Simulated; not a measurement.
**An As vacancy in wurtzite AlAs, 95 atoms, charge −1**

All numbers come from an electronic-structure code (PAW, plane waves, no spin–orbit coupling) at the single k point (¼, ¼, ¼) without its symmetry partners. The atoms were relaxed with PBEsol in a fixed cell; other functionals are single points on those atoms unless said otherwise. The valence top and gap of the host come from its small cell on a dense mesh, with the band extrema sought between the mesh points, lined up by the mean potential, PBEsol gap 1.62 eV, HSE06 gap 2.40 eV, r²SCAN gap 2.13 eV. The charge correction uses an assumed dielectric constant of 10.

Relaxed structure:

```xyz
95
Lattice="12.0123 0.0000 0.0000 0.0000 13.8706 0.0000 0.0000 0.0000 13.1578" Properties=species:S:1:pos:R:3 pbc="T T T"
Al    0.0036    2.3018   13.1501
Al    0.0073    2.3632    6.5446
Al    4.0064    2.3195   13.1056
Al    4.0119    2.3565    6.5530
Al    2.0185    5.7807   13.1253
Al    2.0260    5.8745    6.5271
Al    0.0037    9.2199    0.0531
Al   12.0087    9.2257    6.5795
Al    8.0106    2.3210   13.1065
Al    7.9940    2.3740    6.5542
Al    6.0063    5.7232   13.1132
Al    5.9826    6.1372    6.0434
Al    4.0467    9.1892    0.1162
Al    4.5689    9.2862    6.6253
Al    2.0148   12.6891    0.0164
Al    2.0173   12.7032    6.6036
Al    9.9996    5.7769   13.1288
Al    9.9877    5.8568    6.5332
Al    7.9656    9.1880    0.1306
Al    7.4795    9.3020    6.6408
Al    6.0102   12.7035    0.0225
Al    6.0184   12.7831    6.5690
Al   10.0056   12.6922    0.0226
Al   10.0079   12.7274    6.6032
Al    2.0015    1.0983    3.2831
Al    2.0080    1.1814    9.8539
Al   12.0097    4.6079    3.2615
Al   12.0104    4.6371    9.8501
Al    6.0031    1.1393    3.2597
Al    6.0041    1.1807    9.8471
Al    3.9707    4.5580    3.2541
Al    4.0600    4.7149    9.7294
Al    2.0326    8.0674    3.3719
Al    2.0174    8.1125    9.8647
Al   12.0111   11.5126    3.3167
Al    0.0024   11.5702    9.8887
Al   10.0064    1.1036    3.2854
Al   10.0045    1.1839    9.8547
Al    8.0261    4.5609    3.2541
Al    7.9456    4.7135    9.7327
Al    5.9787    7.7303    3.6980
Al    6.0117    8.0956    9.9023
Al    4.0337   11.4834    3.3286
Al    4.0239   11.5543    9.9077
Al    9.9639    8.0624    3.3657
Al    9.9954    8.1118    9.8789
Al    7.9780   11.4837    3.3336
Al    7.9966   11.5628    9.9185
As    0.0007    2.2699    2.4612
As    0.0019    2.3272    9.0158
As    3.9833    2.2564    2.4169
As    4.0106    2.3523    9.0168
As    2.0017    5.7696    2.4361
As    1.9886    5.8079    9.0059
As   12.0058    9.1862    2.5298
As   12.0115    9.2583    9.0553
As    8.0248    2.2576    2.4181
As    8.0014    2.3528    9.0191
As    6.0005    5.6391    2.3912
As    6.0065    5.9190    8.7345
As    4.1191    9.1203    2.6138
As    4.0335    9.2619    9.0578
As    2.0185   12.6404    2.4849
As    2.0207   12.7224    9.0716
As   10.0043    5.7640    2.4386
As   10.0200    5.8082    9.0113
As    7.8738    9.1163    2.6328
As    7.9946    9.2745    9.0742
As    6.0081   12.6819    2.4819
As    6.0111   12.7338    9.0521
As    9.9954   12.6439    2.4906
As   10.0018   12.7275    9.0726
As    2.0089    1.1587    5.7527
As    2.0016    1.1340   12.3225
As    0.0039    4.6973    5.7297
As    0.0017    4.6180   12.3178
As    6.0070    1.2106    5.7243
As    6.0070    1.1400   12.3136
As    3.9995    4.6633    5.7100
As    4.0046    4.6241   12.2231
As    2.2206    8.2209    5.8298
As    2.0225    8.1068   12.3511
As    0.0012   11.5592    5.7836
As    0.0009   11.5353   12.3615
As   10.0038    1.1848    5.7539
As   10.0122    1.1363   12.3232
As    7.9886    4.6829    5.7097
As    8.0075    4.6261   12.2275
As    6.0076    8.0462   12.3617
As    4.0420   11.5680    5.7875
As    4.0168   11.5065   12.3861
As    9.8045    8.1904    5.8249
As    9.9905    8.1059   12.3648
As    7.9978   11.5806    5.7890
As    8.0018   11.5062   12.3962
```

Chemical potentials μ are those of reference phases of the elements at zero temperature by the same functional (the usual solids, diamond for C, grey Sn, and the molecules H2, N2, O2, F2, Cl2, Br2 and S8).

| functional | E(defect) − E(host) − Σ nμ + q·E_VBM (eV) | monopole (eV) | alignment (eV) | formation energy at E_F = VBM (eV) | moment (μB) | wall time, shared host |
| --- | --- | --- | --- | --- | --- | --- |
| PBEsol | 4.44 | 0.16 | 0.05 | 4.65 | 0 (no spin) | 13 s on NVIDIA H100 (relaxation) |
| HSE06 | 5.54 | 0.16 | 0.06 | 5.76 | 0 (no spin) | 59 s on NVIDIA H100 |
| r²SCAN | 5.48 | 0.16 | 0.06 | 5.70 | 0 (no spin) | 17 s on NVIDIA H100 |

HSE06 one-electron levels near the gap (the ten most localised at most), from the host's valence top, not corrected for the charge's images:

```tsv
level (eV)	spin	filling	atoms sharing it	element of the atom with most weight
-0.29	both	2.00	72.0	spread
0.43	both	2.00	15.5	Al
1.96	both	0.00	13.2	Al
2.15	both	0.00	17.1	Al
2.41	both	0.00	80.2	spread
2.46	both	0.00	80.1	spread
2.59	both	0.00	84.3	spread
```

r²SCAN one-electron levels near the gap (the ten most localised at most), from the host's valence top, not corrected for the charge's images:

```csv
level (eV),spin,filling,atoms sharing it,element of the atom with most weight
-0.27,both,2.00,71.5,spread
0.42,both,2.00,15.5,Al
1.64,both,0.00,13.0,Al
1.85,both,0.00,16.5,Al
2.13,both,0.00,77.7,spread
2.18,both,0.00,78.2,spread
2.30,both,0.00,84.5,spread
```

All elements are taken at their own reference at once; growth conditions shift these energies, within the limits that competing phases set.

One k point and a cell of this size can leave errors of several tenths of an eV in such numbers.
